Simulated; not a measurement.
## rocksalt-structured LaSe

Level of theory: DFT, PBE with spin–orbit coupling, two-component spinors; plane waves to 420 eV with PAW datasets, Γ-centred 10×10×10 mesh, 0.05 eV Gaussian smearing. The datasets are the program's generated set soft_2.

```xyz
2
Lattice="0.0000 3.0530 3.0530 3.0530 0.0000 3.0530 3.0530 3.0530 0.0000" Properties=species:S:1:pos:R:3 pbc="T T T"
La    3.0530    3.0530    3.0530
Se    0.0000    0.0000    0.0000
```

The start was a prototype's sites filled with these elements; the Crystallography Open Database holds the compound in this structure.

Cell and atoms are those of this level's equilibrium.

Path: Γ–X–U | K–Γ–L–W–X, with Γ = (0.000, 0.000, 0.000), X = (0.500, 0.000, 0.500), U = (0.625, 0.250, 0.625), K = (0.375, 0.375, 0.750), L = (0.500, 0.500, 0.500), W = (0.500, 0.250, 0.750) in reciprocal vectors of the calculation's cell.

Is it a metal or an insulator, and if it has a gap, where are the band edges on this path?

A metal: bands cross the Fermi level.

Levels between -3 and 2 eV from the Fermi level at the path's named points:
| point | below E_F (eV) | above E_F (eV) |
| --- | --- | --- |
| Γ | -2.84 -2.84 -2.84 -2.84 | 0.07 0.07 0.07 0.07 0.16 0.16 0.97 0.97 0.97 0.97 0.97 0.97 1.08 1.08 1.65 1.65 1.65 1.65 1.66 1.66 |
| X | -3.00 -3.00 -1.74 -1.74 | 1.28 1.28 1.30 1.30 1.54 1.54 1.54 1.54 1.62 1.62 1.85 1.85 |
| U and K | -0.47 -0.47 | 1.16 1.16 1.24 1.24 1.46 1.46 1.53 1.53 1.56 1.56 1.71 1.71 1.95 1.95 |
| L |  | 0.88 0.88 1.18 1.18 1.22 1.22 1.52 1.52 1.55 1.55 1.66 1.66 1.72 1.72 |
| W |  | 0.39 0.39 0.43 0.43 1.30 1.30 1.47 1.47 1.52 1.52 1.55 1.55 1.70 1.70 |

With 27 valence electrons in the calculation's cell and no magnetic order, the Kramers pairs of bands, two electrons each, can't all be full or empty: band theory demands a metal. (Only strong correlation, outside this picture, could make a Mott insulator of it.) A formal count (La³⁺, Se²⁻) leaves 1 electron a formula unit beyond the anions' closed shells. It goes into the bands above the anion p states, which fits the metal found.

A run of the calculation behind this (2 atoms in its input, 2 SCF iterations) needed 41 s (wall time) on 4 threads of AMD EPYC (Zen 3), with a peak memory of 0.87 GiB. Launch command: `dft run input.yaml --threads 4 --pin off --max-ram 8192MiB --backend cpu --events-out ev --progress --plain --runs-dir out`. The host was shared, and the program was a development build.
